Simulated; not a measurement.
These are results of DFT PBE, scalar-relativistic, plane waves, PAW, not measurements. Settings: cutoff 420 eV, Γ-centred meshes spaced at most about 0.3 Å⁻¹, and about 0.25 Å⁻¹ or finer for metals (2π included), Gaussian smearing. Spin is collinear in cells that carry moments; the others ran without spin or lost their moments.

All energies are static (0 K, no zero-point motion).

**Question.** Which of these relaxed structures of Sr₄AuN₃ is the lowest in energy?
A.
(parallel moments up to 0.6 μB)
```xyz
8
Lattice="-2.8766 2.8766 5.4721 2.8766 -2.8766 5.4721 2.8766 2.8766 -5.4721" Properties=species:S:1:pos:R:3 pbc="T T T"
Sr    0.0000    0.0000    3.0541
Sr    0.0000    0.0000    7.8900
Sr    0.0000    2.8766    0.0000
Sr    2.8766    0.0000    0.0000
Au    0.0000    0.0000    0.0000
N     0.0000    2.8766    2.7360
N     2.8766    0.0000    2.7360
N     0.0000    0.0000    5.4721
```

B.
(no moments)
```xyz
8
Lattice="3.2721 0.0000 0.0000 0.0000 3.2721 0.0000 0.0000 0.0000 14.3534" Properties=species:S:1:pos:R:3 pbc="T T T"
Sr    0.0000    0.0000   11.8868
Sr    0.0000    0.0000    2.4666
Sr    0.0000    0.0000    5.5867
Sr    0.0000    0.0000    8.7667
Au    1.6360    1.6360    0.0000
N     1.6360    1.6360    3.7188
N     1.6360    1.6360    7.1767
N     1.6360    1.6360   10.6346
```

C.
(parallel moments up to 0.6 μB)
```xyz
8
Lattice="3.7618 0.0000 0.0000 0.0000 5.8233 0.0000 0.0000 0.0000 8.2015" Properties=species:S:1:pos:R:3 pbc="T T T"
Sr    0.0000    2.9117    4.1008
Sr    1.8809    0.0000    5.7524
Sr    0.0000    2.9117    0.0000
Sr    1.8809    0.0000    2.4491
Au    0.0000    0.0000    0.0000
N     1.8809    2.9117    2.0596
N     0.0000    0.0000    4.1008
N     1.8809    2.9117    6.1419
```

**Answer.** C. The next of these, A, lies 69 meV/atom higher. Forms: C Pmmm; A I4/mmm; B P4/mmm. Counting N atoms around Au and Sr (those within 1.25 times the shortest such distance or 1.15 times the sum of covalent radii; a plus sign parts nearer from farther groups; the shortest distance is added where it is long for a bond; a slash parts the counts of unlike sites): C has Sr 2+2/4/6, Au 10 from 4.0 Å; A has Sr 4/1+4, Au 12 from 4.0 Å; B has Sr 4/8, Au 2 from 3.7 Å. All come from invented guesses. The lowest form computed isn't among them: it has space group P4/mmm (No. 123), 25.1 Å³/atom and lies 55 meV/atom below the best shown.

For metals, differences of a few meV/atom aren't resolved. Spin–orbit coupling, which can matter for Au, is left out. The magnetic state reached may not be the lowest. Cells relaxed within their symmetry can be saddle points. Some candidate types were left out of the draw beforehand, so a known form may be missing.
